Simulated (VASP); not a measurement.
# MoTe₂: electric field gradients, by functional

MoTe₂, P6_3/mmc (no. 194), 6 atoms in the cell.

| Functional | Vzz of Mo (V/Å²) | Vzz of Te (V/Å²) |
|---|---|---|
| PBE | -74.77 | -180.67 |
| HSE06 | -77.16 | -199.16 |
| PBE0 | -77.70 | -200.19 |
| B3LYP | -80.47 | -197.09 |

## Input of the first row

INCAR:
```
  GGA = PE
  PREC = Accurate
  ENCUT = 400
  EDIFF = 1E-7
  LREAL = False
  LASPH = True
  ALGO = Normal
  NELM = 120
  LWAVE = False
  LCHARG = False
  ISMEAR = 0
  SIGMA = 0.02
  KPAR = 4
  LEFG = True
  QUAD_EFG = 0 -22
```

KPOINTS:
```
k-points
0
Gamma
  5 5 1
```

POSCAR:
```
Te2Mo
1.0
    3.5182000000      0.0000000000      0.0000000000
   -1.7591000000      3.0468505756      0.0000000000
    0.0000000000      0.0000000000     13.9736000000
Te Mo
4 2
Direct
    0.6666666667      0.3333333333      0.3790000000
    0.3333333333      0.6666666667      0.8790000000
    0.6666666667      0.3333333333      0.1210000000
    0.3333333333      0.6666666667      0.6210000000
    0.6666666667      0.3333333333      0.7500000000
    0.3333333333      0.6666666667      0.2500000000
```

Commands:
```
cat potpaw_PBE.64/Te/POTCAR potpaw_PBE.64/Mo_sv/POTCAR > POTCAR
mpirun -np 4 vasp_std > vasp.out
```

VASP 6.6.1 took 9.6 s on 4 cores (Intel Xeon 6975P-C (Granite Rapids)), a shared host.
